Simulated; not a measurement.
A relaxed cell of Al4GeRu is given with its symmetry left out. The cell was found from a structure generator's guess, not taken from experiment.

Computed with DFT PBE, scalar-relativistic, plane waves, PAW. Cutoff 420 eV, Γ-centred mesh, Gaussian smearing, no spin polarisation.

```yaml
crystal:
  lattice:
    - [-2.94608, 2.94608, 3.11252]
    - [2.94608, -2.94608, 3.11252]
    - [2.94608, 2.94608, -3.11252]
  atoms:
    - { symbol: Al, position: [0.50000, 0.50000, 0.50000] }
    - { symbol: Al, position: [0.50000, 0.00000, 0.00000] }
    - { symbol: Al, position: [0.00000, 0.00000, 0.50000] }
    - { symbol: Al, position: [0.00000, 0.50000, 0.00000] }
    - { symbol: Ge, position: [0.00000, 0.00000, 0.00000] }
    - { symbol: Ru, position: [0.50000, 0.50000, 0.00000] }
```

The zero of energy is the elements' standard structures at the same level; no fitted shifts are applied.

Task: Find its symmetry and describe it.

Result: I4/mmm (No. 139). Conventional cell: a = 5.892 Å, c = 6.225 Å. Al is surrounded by 2 Ge at 2.60 Å, 2 Ru at 2.60 Å and 6 Al at 2.95–3.11 Å; around Ge lie 8 Al at 2.60 Å and 2 Ru at 3.11 Å; Ru has 8 Al at 2.60 Å and 2 Ge at 3.11 Å.

Task: How far does it lie from the elements in energy?

Result: −0.07 eV/atom.

Task: Is it a metal?

Result: Yes, bands cross the Fermi level on the 10×10×10 mesh.

The last run used a 10×10×10 mesh for its 6-atom cell and Gaussian smearing of 0.10 eV. A structure relaxed within its symmetry needn't be a true minimum. Another cell of Al4GeRu relaxed alike, in P1, lies 133 meV/atom lower, so this cell isn't the stable form at this level.

Wall-clock times, where recorded: PBE single point (2 runs, 6 atoms), 2.5 to 3 s each; PBE cell relaxation (3 runs, 6 to 12 atoms), 19 s to 4.4 min each. They ran on one thread of AMD EPYC 9R45 (Zen 5). Launch command: `dft run input.yaml --threads 1 --pin off --max-ram 2560MiB --backend cpu --events-out ev --progress --plain --runs-dir out`. The times give a sense of scale, and aren't a controlled comparison. The hosts were shared with other jobs. The program was a development build.
